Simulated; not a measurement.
All numbers below come from DFT PBE, scalar-relativistic, plane waves, PAW. Settings: cutoff 420 eV, Γ-centred meshes spaced at most about 0.3 Å⁻¹, and about 0.25 Å⁻¹ or finer for metals (2π included), Gaussian smearing. Spin is collinear in cells that carry moments; the others ran without spin or lost their moments.

These are static total energies at zero pressure.

Compare these two cells of MnO₂, each relaxed at this level.

A. (opposed moments near 2.2 μB on the magnetic atoms; signs in the order of the file + − 0 0 0 0)

```
CELL_PARAMETERS angstrom
3.12848 -3.12848 0.00000
3.12848 3.12848 0.00000
0.00000 0.00000 2.87122
ATOMIC_POSITIONS crystal
Mn 0.50000 0.50000 0.50000
Mn 0.00000 0.00000 0.00000
O 0.69563 0.69563 0.00000
O 0.80437 0.19563 0.50000
O 0.30437 0.30437 0.00000
O 0.19563 0.80437 0.50000
```

B. (no moments)

```
CELL_PARAMETERS angstrom
4.44240 0.00000 0.00000
0.00000 4.44240 0.00000
0.00000 0.00000 2.72552
ATOMIC_POSITIONS crystal
Mn 0.50000 0.50000 0.50000
Mn 0.00000 0.00000 0.00000
O 0.70443 0.70443 0.00000
O 0.79557 0.20443 0.50000
O 0.29557 0.29557 0.00000
O 0.20443 0.79557 0.50000
```

**Question.** Which magnetic state is lower, and by how much?

**Answer.** A is lower, by 239 meV/atom. The two are one arrangement of atoms in two magnetic states, so this is the energy between those states, with the strain that each brings. A has the rutile type, space group P4_2/mnm (No. 136), 9.4 Å³/atom and no gap on its mesh; B has the rutile type, space group P4_2/mnm (No. 136), 9.0 Å³/atom and no gap. The lower one is the more open, so pressure narrows the difference. Origin: A, reached from a Materials Project cell, among other starts; B, invented.

In such compounds of Mn a zero gap at this level may well be an artefact, since no Hubbard U is applied. The magnetic state reached may not be the lowest.
